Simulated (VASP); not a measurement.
In2GeO4:

```
In Ge O
1.0
     4.67419    0.00000    0.00000
     0.00000    4.67419    0.00000
     0.00000    0.00000    4.71647
In Ge O
2 1 4
Direct
  0.00000 0.50000 0.50000
  0.50000 0.00000 0.50000
  0.00000 0.00000 0.00000
  0.25500 0.25500 0.27500
  0.25500 0.74500 0.72500
  0.74500 0.74500 0.27500
  0.74500 0.25500 0.72500
```

The cell was built by a generator and needn't be a form met in nature.

```yaml
Program: VASP 6.6.1
Task: relaxation of cell and atoms
Functional: PBE
Potentials_or_basis: VASP PAW PBE potentials, release 64 (In_d, Ge_d, O)
Cutoff: 520 eV
k_mesh: 3 × 3 × 3
Occupations: gaussian, width 0.15 eV
Spin: no spin polarisation
```

At the start: pressure 24.7 GPa; volume 14.72 Å³/atom.

Problem. How do energy, volume and symmetry change on relaxing?

Solution. Over 23 steps the energy falls by 326.1 meV/atom and the volume is 17.38 Å³/atom (+18.1 %); space group P-42m (No. 111, to 0.05 Å).

Step by step:
```tsv
step	energy change (eV)	largest force (eV/Å)	pressure (GPa)	volume (Å³)
1	0.0000	2.3863	24.72	103.05
2	-0.2665	1.4859	-13.73	140.76
3	-1.3969	0.7734	-1.27	120.60
4	-1.3986	0.7574	-1.50	119.94
5	-1.0973	1.1740	9.71	111.28
6	-1.3975	0.7621	0.49	119.16
7	-1.3988	0.7717	-0.49	119.54
8	-1.4920	0.6187	0.18	119.39
9	-1.6815	0.3780	0.70	118.96
10	-2.0447	0.7909	2.67	118.08
11	6.6453	17.1707	42.49	116.32
12	-2.0537	0.8079	2.82	118.04
13	-0.9549	4.0866	13.06	117.18
14	-2.0696	0.7826	4.22	117.98
15	-2.0703	0.6645	4.18	117.83
16	-2.0768	0.7023	3.61	117.90
17	-2.1329	0.5528	2.59	119.92
18	-2.1359	0.5703	2.00	120.43
19	-2.1773	0.4281	1.28	121.56
20	-2.2060	0.3267	-0.67	123.06
21	-2.2096	0.3263	-1.06	123.65
22	-2.2359	0.2666	-1.01	123.17
23	-2.2826	0.0719	0.29	121.67
```

Final structure:
```
In Ge O
1.0
     5.02796    0.00000    0.00000
     0.00000    5.02796    0.00000
     0.00000    0.00000    4.81295
In Ge O
2 1 4
Direct
  0.00000 0.50000 0.50000
  0.50000 0.00000 0.50000
  0.00000 0.00000 0.00000
  0.20339 0.20339 0.22886
  0.20339 0.79661 0.77114
  0.79661 0.79661 0.22886
  0.79661 0.20339 0.77114
```

Caveat: the k mesh is coarse (spacing up to 0.45 Å⁻¹), so the values aren't converged; the volume moved by over 15 % at a fixed basis, so the end points are rough.

The PBE cell relaxation behind this (7 atoms in its input) took 4.7 min on one MPI rank of Intel Xeon Platinum 8375C (Ice Lake). Command: `mpirun -np 1 vasp_std > vasp.out`. The host was shared, so the time is rough.
